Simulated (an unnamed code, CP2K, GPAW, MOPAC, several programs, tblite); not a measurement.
# CdI2: cheap methods against density-functional theory, part 2 of 2

CdI2 is computed with 11 methods, from the cheapest up to r2SCAN.

Several programs; a static lattice, no spin polarisation. Earlier steps stand in the parts before.

## Step 5: PBE/SZV (small basis, CP2K 2026.2)

The input, run.inp:

```
&GLOBAL
 PROJECT run
 RUN_TYPE ENERGY_FORCE
 PRINT_LEVEL LOW
&END GLOBAL
&FORCE_EVAL
 METHOD QS
 STRESS_TENSOR ANALYTICAL
 &DFT
  BASIS_SET_FILE_NAME BASIS_MOLOPT
  POTENTIAL_FILE_NAME GTH_POTENTIALS
  &QS
   EXTRAPOLATION USE_GUESS
  &END QS
  &MGRID
   CUTOFF 350
   REL_CUTOFF 50
  &END MGRID
  &XC
   &XC_FUNCTIONAL PBE
   &END XC_FUNCTIONAL
  &END XC
  &KPOINTS
   SCHEME MONKHORST-PACK 5 5 5
   SYMMETRY F
   FULL_GRID F
  &END KPOINTS
  &SCF
   ADDED_MOS 9
   EPS_SCF 1e-6
   MAX_SCF 80
   &DIAGONALIZATION
   &END DIAGONALIZATION
   &MIXING
    METHOD BROYDEN_MIXING
    ALPHA 0.3
   &END MIXING
   &SMEAR
    METHOD FERMI_DIRAC
    ELECTRONIC_TEMPERATURE [K] 232
   &END SMEAR
   &PRINT
    &ITERATION_INFO
    &END ITERATION_INFO
   &END PRINT
  &END SCF
  &PRINT
   &BAND_STRUCTURE
    FILE_NAME bands.bs
    ADDED_MOS 6
    &KPOINT_SET
     UNITS B_VECTOR
     SPECIAL_POINT 0.00000000 0.00000000 0.00000000
     NPOINTS 0
    &END KPOINT_SET
    &KPOINT_SET
     UNITS B_VECTOR
     SPECIAL_POINT 0.50000000 0.00000000 0.00000000
     NPOINTS 0
    &END KPOINT_SET
    &KPOINT_SET
     UNITS B_VECTOR
     SPECIAL_POINT 0.33333333 0.33333333 0.00000000
     NPOINTS 0
    &END KPOINT_SET
    &KPOINT_SET
     UNITS B_VECTOR
     SPECIAL_POINT 0.00000000 0.00000000 0.50000000
     NPOINTS 0
    &END KPOINT_SET
    &KPOINT_SET
     UNITS B_VECTOR
     SPECIAL_POINT 0.50000000 0.00000000 0.50000000
     NPOINTS 0
    &END KPOINT_SET
    &KPOINT_SET
     UNITS B_VECTOR
     SPECIAL_POINT 0.33333333 0.33333333 0.50000000
     NPOINTS 0
    &END KPOINT_SET
    &KPOINT_SET
     UNITS B_VECTOR
     SPECIAL_POINT -0.11979200 0.11979200 0.21354200
     NPOINTS 0
    &END KPOINT_SET
    &KPOINT_SET
     UNITS B_VECTOR
     SPECIAL_POINT 0.00000000 0.45572900 0.35937500
     NPOINTS 0
    &END KPOINT_SET
    &KPOINT_SET
     UNITS B_VECTOR
     SPECIAL_POINT 0.25000000 0.00000000 0.00000000
     NPOINTS 0
    &END KPOINT_SET
    &KPOINT_SET
     UNITS B_VECTOR
     SPECIAL_POINT 0.00000000 0.25000000 0.00000000
     NPOINTS 0
    &END KPOINT_SET
    &KPOINT_SET
     UNITS B_VECTOR
     SPECIAL_POINT 0.00000000 0.00000000 0.25000000
     NPOINTS 0
    &END KPOINT_SET
    &KPOINT_SET
     UNITS B_VECTOR
     SPECIAL_POINT 0.25000000 0.25000000 0.00000000
     NPOINTS 0
    &END KPOINT_SET
    &KPOINT_SET
     UNITS B_VECTOR
     SPECIAL_POINT 0.25000000 0.00000000 0.25000000
     NPOINTS 0
    &END KPOINT_SET
    &KPOINT_SET
     UNITS B_VECTOR
     SPECIAL_POINT 0.00000000 0.25000000 0.25000000
     NPOINTS 0
    &END KPOINT_SET
    &KPOINT_SET
     UNITS B_VECTOR
     SPECIAL_POINT 0.25000000 0.25000000 0.25000000
     NPOINTS 0
    &END KPOINT_SET
   &END BAND_STRUCTURE
  &END PRINT
 &END DFT
 &SUBSYS
  &CELL
   A 4.24700875 0.00000000 0.00000000
   B -2.12350438 3.67801747 0.00000000
   C -0.00000000 0.00000000 6.89502521
  &END CELL
  &COORD
   SCALED
   Cd -0.00000000 0.00000000 0.00000000
   I 0.33333333 0.66666667 0.24939347
   I 0.66666667 0.33333333 0.75060653
  &END COORD
  &KIND Cd
   BASIS_SET SZV-MOLOPT-SR-GTH
   POTENTIAL GTH-PBE
  &END KIND
  &KIND I
   BASIS_SET SZV-MOLOPT-SR-GTH
   POTENTIAL GTH-PBE
  &END KIND
 &END SUBSYS
 &PRINT
  &STRESS_TENSOR
  &END STRESS_TENSOR
  &FORCES
  &END FORCES
 &END PRINT
&END FORCE_EVAL
```

Launch:

```
$ cp2k.psmp -i run.inp
```

Output:

```text
dd0a6f

 CP2K| version string:                                       CP2K version 2026.2
 CP2K|            -lib tblite libvori libbqb
 CP2K| Input file name                                                   run.inp

 GLOBAL| Force Environment number                                              1
 GLOBAL| Cholesky decomposition library                                ScaLAPACK
 GLOBAL| Direct generalized diagonalization requested                          F
 GLOBAL| Matrix multiplication library                                 ScaLAPACK

 GENERATE|  Preliminary Number of Bonds generated:                             0
 GENERATE|  Achieved consistency in connectivity generation.

 *******************************************************************************
 *******************************************************************************
 **                                                                           **
 **     #####                         ##              ##                      **
 **    ##   ##            ##          ##              ##                      **
 **   ##     ##                       ##            ######                    **
 **   ##     ##  ##   ##  ##   #####  ##  ##   ####   ##    #####    #####    **
 **   ##     ##  ##   ##  ##  ##      ## ##   ##      ##   ##   ##  ##   ##   **
 **   ##  ## ##  ##   ##  ##  ##      ####     ###    ##   ######   ######    **
 **    ##  ###   ##   ##  ##  ##      ## ##      ##   ##   ##       ##        **
 **     #######   #####   ##   #####  ##  ##  ####    ##    #####   ##        **
 **           ##                                                    ##        **
 **                                                                           **
 **                                                ... make the atoms dance   **
 **                                                                           **
 **                      J. Chem. Phys. 152, 194103 (2020)                    **
 **                                                                           **
 *******************************************************************************

 *** available. The full set of unoccupied MOs will be used. Use           ***
 *** 'ADDED_MOS -1' to always use all available MOs and to get rid of this ***
 *** warning.                                                              ***

 TOTAL NUMBERS AND MAXIMUM NUMBERS

  Total number of            - Atomic kinds:                                   2
                             - Atoms:                                          3
                             - Shell sets:                                     3
                             - Shells:                                         7
                             - Primitive Cartesian functions:                 15
                             - Cartesian basis functions:                     18
                             - Spherical basis functions:                     17

  Maximum angular momentum of- Orbital basis functions:                        2
                             - Local part of the GTH pseudopotential:          0
                             - Non-local part of the GTH pseudopotential:      4

[... 47 lines left out ...]
  *** SCF run converged in    10 steps ***
[... 8 lines left out ...]
  Core Hamiltonian energy:                                     34.49648052189770
  Hartree energy:                                              30.94499937226589
  Exchange-correlation energy:                                -11.25014229520768
  Electronic entropic energy:                                  -0.00000000000000
  Fermi energy:                                                 0.13774355621626
[... 1 line left out ...]
  Total energy:                                               -69.03279644403840
  Total energy (extrapolated to T->0):                        -69.03279644403840
[... 49 lines left out ...]
 KPOINTS| In units of b-vector [2pi/Bohr]
 KPOINTS| Special point     1 not specifi     0.250000     0.250000     0.000000
 KPOINTS| Number of k-points in set   13                                       1
 KPOINTS| In units of b-vector [2pi/Bohr]
 KPOINTS| Special point     1 not specifi     0.250000     0.000000     0.250000
 KPOINTS| Number of k-points in set   14                                       1
 KPOINTS| In units of b-vector [2pi/Bohr]
 KPOINTS| Special point     1 not specifi     0.000000     0.250000     0.250000
 KPOINTS| Number of k-points in set   15                                       1
 KPOINTS| In units of b-vector [2pi/Bohr]
 KPOINTS| Special point     1 not specifi     0.250000     0.250000     0.250000

 ENERGY| Total FORCE_EVAL ( QS ) energy [hartree]            -69.032804812677966

 FORCES| Atomic forces [hartree/bohr]
 FORCES|   Atom     x               y               z               |f|
 FORCES|      1  1.44035382E-14 -1.99163543E-07 -8.98978358E-08   2.18512557E-07
 FORCES|      2  9.46792973E-09 -2.11914793E-08  9.66838244E-03   9.66838244E-03
 FORCES|      3 -9.46790098E-09  2.20356014E-07 -9.66829255E-03   9.66829255E-03
 FORCES| Sum     4.31588550E-14  9.91768452E-13 -4.77548036E-12
 FORCES| Total atomic force                                       4.87756907E-12

 STRESS| Analytical stress tensor [bar]
 STRESS|                        x                   y                   z
 STRESS|      x        5.32175606446E+04  -2.92291347136E-02   2.29474758537E-02
 STRESS|      y       -2.92291347136E-02   5.32182724077E+04  -3.32584770602E-01
 STRESS|      z        2.29474758537E-02  -3.32584770602E-01   4.55143558341E+04
 STRESS| 1/3 Trace                                             5.06500629622E+04
 STRESS| Determinant                                           1.28903329908E+14

 STRESS| Eigenvectors and eigenvalues of the analytical stress tensor [bar]
 STRESS|                        1                   2                   3
 STRESS| Eigenvalues   4.55143558197E+04   5.32175594463E+04   5.32182736204E+04
 STRESS|      x          -0.000002978788      0.999160689121     -0.040962388928
 STRESS|      y           0.000043170857      0.040962389019      0.999160688189
 STRESS|      z           0.999999999064      0.000001207906     -0.000043256642
```

Gap 2.88 eV; pressure 5.1 GPa.

Further single points at scaled volumes (the reference cell, shape and fractional coordinates held; logs not shown):

| volume (Å³/atom) | energy (meV/atom, from the lowest) |
| --- | --- |
| 31.59 | 308.6 |
| 33.75 | 160.0 |
| 35.90 | 68.9 |
| 38.06 | 19.4 |
| 40.21 | 0.0 |

The lowest point lies at the end of the range, so no fit is made.

## Step 6: coarse PBE (low cutoff and mesh, the unnamed code)

The input, input.yaml:

```yaml
crystal:
  lattice:
    - [4.2470087526, 0.0, 0.0]
    - [-2.1235043763, 3.6780174699, 0.0]
    - [0.0, 0.0, 6.8950252112]
  atoms:
    - { symbol: Cd, position: [0.0, 0.0, 0.0] }
    - { symbol: I, position: [0.3333333333, 0.6666666667, 0.2493934692] }
    - { symbol: I, position: [0.6666666667, 0.3333333333, 0.7506065308] }
kpoints:
  mp_grid: { grid: [6, 6, 2] }
  band_path:
    path:
      - [0.0, 0.0, 0.0]
      - [0.5, 0.0, 0.0]
      - [0.3333333333, 0.3333333333, 0.0]
      - [0.0, 0.0, 0.5]
      - [0.5, 0.0, 0.5]
      - [0.3333333333, 0.3333333333, 0.5]
      - [-0.119792, 0.119792, 0.213542]
      - [0.0, 0.455729, 0.359375]
    npoints: 1
hamiltonian:
  xc: pbe
scf:
  occupations: { method: fermi_dirac, width: 0.02 }
  n_extra_bands: 4
output:
  forces: true
  stress: true
  eigenvalues: true
basis:
  ecutwfc: 260
```

Launch:

```
$ dft run input.yaml --threads 2 --pin off --max-ram 2764MiB --backend cpu --events-out ev --progress --plain --runs-dir out
```

Output, shortened:

```text
Warning: basis.ecutwfc = 260 eV is below the records' recommended 420 eV, and the density's cutoff is lower with it unless basis.ecutrho_ratio is high enough to keep the records' density cutoff: compare with a run at a higher cutoff
Warning: RAYON_NUM_THREADS=2 ignored (pool sized by the plan → 2); use --threads N
scf.n_extra_bands = 4 over 27 filled bands (N_el = 54.0): the run solves 31 bands
[...]
Pseudopotentials: kind: paw
Pseudopotential: Cd, paw, valence charge 20, recommended cutoff 420 eV (normal), Cd.paw
Pseudopotential: I, paw, valence charge 17, recommended cutoff 420 eV (normal), I.paw
Functional definition: PBE
[...]
Crystal: 3 atoms, lattice volume = 107.704 Å³
Basis set: ecut = 260 eV, 1039 PW (Γ), exchange–correlation on 48×48×80 points (8 copies of the dense FFT grid, shifted against one another)
Bands: 31, of which v1, the nominal top of the filled ones, is band 27 counted from 1 (26 counted from 0)
Symmetry: 12 space group operations
Space group: P-3m1 (ITA 164), of the structure as read, at distance tolerance 4.8e-5 Å
k-points: 14 of 72
[...]
SCF iter   1: F=—  HF=-23279.858248 eV  |F-HF|=—  |Δ(HF+E_count)|=         —  Δρ=1.34e-2  dr2=7.06e-2  ethr=1.77e-3  ⟨swp⟩=7.2  Hψ=1826  notcnv=0
[...]
SCF iter   7: F=-23279.814114 eV  HF=-23279.814114 eV  |F-HF|=7.21e-8  |Δ(HF+E_count)|=   5.21e-7  Δρ=3.54e-6  dr2=2.59e-8  ethr=1.85e-10  ⟨swp⟩=5.8  Hψ=1576  notcnv=0
[...]
NSCF: frozen V_eff on 8 k-points
SCF converged after 7 iterations
Free energy (F): -23279.814114 eV
[...]
E sigma→0 (E₀):  -23279.814114 eV
Fermi energy:    7.334052 eV
[...]
--- Forces (eV/Å), atoms counted from 1 ---
  atom   1  Cd     0.00000000    -0.00000000     0.00000000
  atom   2  I      0.00000000     0.00000000     0.09847879
  atom   3  I     -0.00000000    -0.00000000    -0.09847879
[...]
--- Stress (GPa, compression-positive) ---
        1.707661       0.000000      -0.000000
        0.000000       1.707661       0.000000
       -0.000000       0.000000       1.663518
  P = ⅓ Tr σ = 1.6929 GPa (16.929 kbar)
--- Band table (eV; the first three rows and the last of 14) ---
[...]
```

It took 1 s on 2 threads of Arm Neoverse V2, shared host; peak memory 0.3 GiB.

Gap 2.34 eV; pressure 1.7 GPa.

Further single points at scaled volumes (the reference cell, shape and fractional coordinates held; logs not shown):

```
volume (Å³/atom)  energy (meV/atom, from the lowest)
           33.03                                72.4
           34.47                                27.8
           35.90                                13.6
           37.34                                 1.4
           38.77                                 0.0
           40.21                                15.3
```

No fit is made from these points.

## Step 7: GLLB-SC (model potential, GPAW 26.7.0)

GLLB-SC adds a derivative discontinuity to the Kohn-Sham gap; it has no energy to relax with.

The input, run.py:

```python
import json
from ase import Atoms
from gpaw import GPAW, PW, FermiDirac

atoms = Atoms(['Cd', 'I', 'I'],
              cell=[[4.247009, 0.0, -0.0], [-2.123504, 3.678017, 0.0], [-0.0, 0.0, 6.895025]],
              scaled_positions=[[-0.0, 0.0, 0.0], [0.333333, 0.666667, 0.249393], [0.666667, 0.333333, 0.750607]],
              pbc=True)
calc = GPAW(mode=PW(400), xc='GLLBSC', kpts={'size': (6, 6, 4), 'gamma': True},
            occupations=FermiDirac(0.02), maxiter=100, legacy_gpaw=True, txt='gpaw.txt')
atoms.calc = calc
res = {'energy': atoms.get_potential_energy(force_consistent=True)}
res['electrons'] = calc.get_number_of_electrons()
res['k'] = calc.get_ibz_k_points().tolist()
res['levels'] = [calc.get_eigenvalues(kpt=i).tolist() for i in range(len(res['k']))]
points = [[0.0, 0.0, 0.0], [0.5, 0.0, 0.0], [0.333333, 0.333333, 0.0], [0.0, 0.0, 0.5], [0.5, 0.0, 0.5], [0.333333, 0.333333, 0.5], [-0.119792, 0.119792, 0.213542], [0.0, 0.455729, 0.359375]]
bands = calc.fixed_density(kpts=points, symmetry='off', nbands=round(res['electrons']) // 2 + 6, convergence={'bands': -2}, txt='bands.txt')
res['points'] = [bands.get_eigenvalues(kpt=i).tolist() for i in range(len(points))]
homo, lumo = bands.get_homo_lumo()
potential = calc.hamiltonian.xc.response.calculate_discontinuity_potential(homo, lumo)
res['discontinuity'] = bands.hamiltonian.xc.response.calculate_discontinuity(potential)
json.dump(res, open('results.json', 'w'))
print('free energy (eV):', round(res['energy'], 5))
```

Launch:

```
$ python run.py
```

Output, shortened:

```text
[...]
  mode: {ecut: 400.0,
[...]
    cutoffs:
[...]
  Cutoff energy: 400.000 eV
[...]
  Total Charge: 0.000000
[...]
Number of atoms: 3
[...]
Number of bands in calculation: 17
Number of valence electrons: 26
[...]
iter:   1    -6.995613
[...]
iter:  16    -6.521458c  -7.44c -4.43c
Converged after 16 iterations.
Dipole moment: (0.000000, 0.000000, -0.000000) |e|*Ang
Energy contributions relative to reference atoms: (reference = -539021.697003)
Kinetic:       +107.146916
Potential:     -101.045177
External:        +0.000000
XC:             -14.061352
Entropy (-ST):   -0.000000
Local:           +1.438155
SIC:             +0.000000
--------------------------
Free energy:     -6.521458
Extrapolated:    -6.521458
GLLBSC response reference energy: 1.34807 eV (from HOMO)
[...]
 Kpt  Band  Eigenvalues  Occupancy
  0    11      1.20254    2.00000
  0    12      1.21860    2.00000
  0    13      4.14465    0.00000
  0    14      6.10953    0.00000
  1    11      1.29028    2.00000
  1    12      1.29028    2.00000
  1    13      4.69632    0.00000
  1    14      6.15903    0.00000
Fermi level: 2.50621
Gap: 2.550 eV
Transition (v -> c):
  (s=0, k=24, n=12, [0.17, 0.00, 0.25]) -> (s=0, k=13, n=13, [0.00, 0.50, 0.50])
Direct/indirect transitions are different
Direct gap: 2.881 eV
Transition at: (s=0, k=74, n=12, [0.50, 0.50, 0.25])
free energy (eV): -6.52146
```

Kohn-Sham gap 2.50 eV; with the derivative discontinuity of 1.11 eV the gap is 3.61 eV.

## Step 8: r2SCAN (plane waves, the unnamed code)

input.yaml, as its differences from that of step 6:

```diff
@@ -10,3 +10,3 @@
 kpoints:
-  mp_grid: { grid: [6, 6, 2] }
+  mp_grid: { grid: [12, 12, 4] }
   band_path:
@@ -23,5 +23,5 @@
 hamiltonian:
-  xc: pbe
+  xc: r2scan
 scf:
-  occupations: { method: fermi_dirac, width: 0.02 }
+  occupations: { method: fixed }
   n_extra_bands: 4
@@ -31,3 +31 @@
   eigenvalues: true
-basis:
-  ecutwfc: 260
```

Launch:

```
$ dft run input.yaml --threads 2 --pin off --max-ram 2764MiB --backend cpu --events-out ev --progress --plain --runs-dir out
```

Output, shortened:

```text
Warning: RAYON_NUM_THREADS=2 ignored (pool sized by the plan → 2); use --threads N
scf.n_extra_bands = 4 over 27 filled bands (N_el = 54.0): the run solves 31 bands
[...]
[... 1 set-up line as earlier in the session ...]
Pseudopotential: Cd, paw, valence charge 20, recommended cutoff 500 eV (meta_gga), Cd.paw
Pseudopotential: I, paw, valence charge 17, recommended cutoff 500 eV (meta_gga), I.paw
Functional definition: r2SCAN
[...]
Crystal: 3 atoms, lattice volume = 107.704 Å³
Basis set: ecut = 500 eV, 2755 PW (Γ), exchange–correlation on 128×128×216 points (64 copies of the dense FFT grid, shifted against one another)
Bands: 31, of which v1, the nominal top of the filled ones, is band 27 counted from 1 (26 counted from 0)
[... 2 set-up lines as earlier in the session ...]
k-points: 69 of 576
[...]
SCF iter   1: F=—  HF=-23326.385554 eV  |F-HF|=—  |Δ(HF+E_count)|=         —  Δρ=4.31e-3  dr2=1.61e-2  dr2_τ=1.47e-2  ethr=1.77e-3  ⟨swp⟩=5.1  Hψ=7601  notcnv=0  defer=113
[...]
SCF iter   6: F=-23326.395815 eV  HF=-23326.395815 eV  |F-HF|=5.05e-9  |Δ(HF+E_count)|=   3.94e-7  Δρ=6.68e-6  dr2=5.10e-8  dr2_τ=1.11e-9  ethr=1.85e-10  ⟨swp⟩=8.0  Hψ=12816  notcnv=0
[...]
NSCF: frozen V_eff on 8 k-points
SCF converged after 6 iterations
Free energy (F): -23326.395815 eV
[...]
E sigma→0 (E₀):  -23326.395815 eV
Fermi energy:    5.844494 eV
[...]
--- Forces (eV/Å), atoms counted from 1 ---
  atom   1  Cd     0.00000000     0.00000000     0.00000000
  atom   2  I      0.00000000     0.00000000    -0.00415221
  atom   3  I      0.00000000    -0.00000000     0.00415221
[...]
--- Stress (GPa, compression-positive) ---
        0.846095      -0.000000      -0.000000
        0.000000       0.846095       0.000000
       -0.000000       0.000000       0.825106
  P = ⅓ Tr σ = 0.8391 GPa (8.391 kbar)
--- Band table (eV; the first three rows and the last of 69) ---
[...]
```

Run time: 15 s. Hardware: 2 threads of Arm Neoverse V2, shared host; peak memory 0.71 GiB.

Gap 2.78 eV; pressure 0.8 GPa.

## Step 9: The ladder

Run the same way but not shown above: PM6, GFN1-xTB (tblite), PBE/DZVP, PBE.

Gap and time are those of the single point on the reference cell; the volume comes from each method's relaxation, or else from its energy curve; the modulus is at fixed shape. Times are rough (shared host). GLLB-SC's gap includes its derivative discontinuity.

| method | kind | gap (eV) | volume (Å³/atom) | B₀ (GPa) | atoms computed | CPU time |
| --- | --- | --- | --- | --- | --- | --- |
| PM6 | semi-empirical | 4.37 | – | – | 54 | – |
| PM7 | semi-empirical | 6.25 | 36.63 | 74 | 54 | – |
| GFN1-xTB (tblite) | tight binding | 3.25 | 38.11 | 32 | 54 | – |
| GFN2-xTB (tblite) | tight binding | 3.92 | 39.54 | 22 | 54 | – |
| PBE/DZVP | small basis | 2.40 | 38.37 | 29 | 3 | – |
| PBE/single-zeta | small basis | 2.63 | – | – | 3 | – |
| PBE/SZV | small basis | 2.88 | – | – | 3 | – |
| coarse PBE | low cutoff and mesh | 2.34 | – | – | 3 | 1.8 s |
| GLLB-SC | model potential | 3.61 | – | – | 3 | – |
| PBE | plane waves | 2.33 | – | – | 3 | 12 s |
| r2SCAN | plane waves | 2.78 | – | – | 3 | 31 s |

## Step 10: What came out

The summary covers parts 1 to 2.

```
                                      quantity                               value
                                        r2SCAN                         gap 2.78 eV
gap: nearest and farthest of the other methods  PBE/SZV (+0.10 eV), PM7 (+3.47 eV)
```

In words: Among the 9 methods compared for the gap (full PBE left aside), PBE/SZV is nearest to r2SCAN and PM7 farthest. A minimal basis or a coarse cutoff and mesh shifts results by its own error, so closeness to r2SCAN can be chance. Cluster runs see only the k-points that fold onto the zone centre, so their gaps can miss the band edges. GLLB-SC is compared with its derivative discontinuity added. No r2SCAN modulus is at hand, so moduli aren't ranked. r2SCAN is a yardstick, not the truth: it usually gives gaps below the measured ones. Spin-orbit coupling is left out throughout.
